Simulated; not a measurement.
# ZnSiP2: the cost of one run

Program: an electronic-structure code. Level of theory: reference: DFT, PBEsol, plane waves, PAW. These are calculated values, not measurements.

5 further runs of the same task are left out: 1 for a known fault of the program, 4 that didn't finish.

### 1 The structure to begin with

Symmetry: P3m1, No. 156, trigonal system. The conventional cell has a = 3.762 Å, b = 3.762 Å, c = 6.240 Å, α = 90.00°, β = 90.00°, γ = 120.00°. Zn (site symmetry 3m) is surrounded by 4 P at 2.28 to 2.42 Å. Around Si (site symmetry 3m) lie 4 P at 2.17 to 2.37 Å. P (site symmetry 3m) has 3 Si at 2.37 Å and 1 Zn at 2.42 Å as nearest neighbours. P (site symmetry 3m) is surrounded by 1 Si at 2.17 Å and 3 Zn at 2.28 Å.

As a file:

```cif
data_structure
_symmetry_space_group_name_H-M 'P 1'
_symmetry_Int_Tables_number 1
_cell_length_a 3.7622
_cell_length_b 3.7622
_cell_length_c 6.2401
_cell_angle_alpha 90.000
_cell_angle_beta 90.000
_cell_angle_gamma 120.000
_cell_volume 76.49
loop_
_atom_site_label
_atom_site_type_symbol
_atom_site_fract_x
_atom_site_fract_y
_atom_site_fract_z
_atom_site_occupancy
Zn1 Zn 0.33333 0.66667 0.98367 1
Si1 Si 0.66667 0.33333 0.52281 1
P1 P 0.33333 0.66667 0.37222 1
P2 P 0.66667 0.33333 0.87130 1
```

### 2 The reference run

Input file input.yaml:

```yaml
crystal:
  lattice:
    - [3.7622121145, 0.0, 0.0]
    - [-1.8811060573, 3.2581712656, 0.0]
    - [0.0, 0.0, 6.2401024149]
  atoms:
    - { symbol: Zn, position: [0.3333333333, 0.6666666667, -0.0163299638] }
    - { symbol: Si, position: [0.6666666667, 0.3333333333, 0.5228076713] }
    - { symbol: P, position: [0.3333333333, 0.6666666667, 0.3722228803] }
    - { symbol: P, position: [0.6666666667, 0.3333333333, 0.8712994122] }
kpoints:
  mp_grid: { grid: [6, 6, 4] }
hamiltonian:
  xc: pbesol
scf:
  occupations: { method: fermi_dirac, width: 0.02 }
  n_extra_bands: 5
output:
  forces: true
  stress: true
  eigenvalues: true
```

Command:

```bash
dft run input.yaml --threads 4 --pin off --max-ram 3686MiB --backend cpu --events-out ev --progress --plain --runs-dir out
```

What time and memory should one allow on 4 threads of an Arm CPU, shared host?

About 9 s, with a peak of 0.39 GiB.
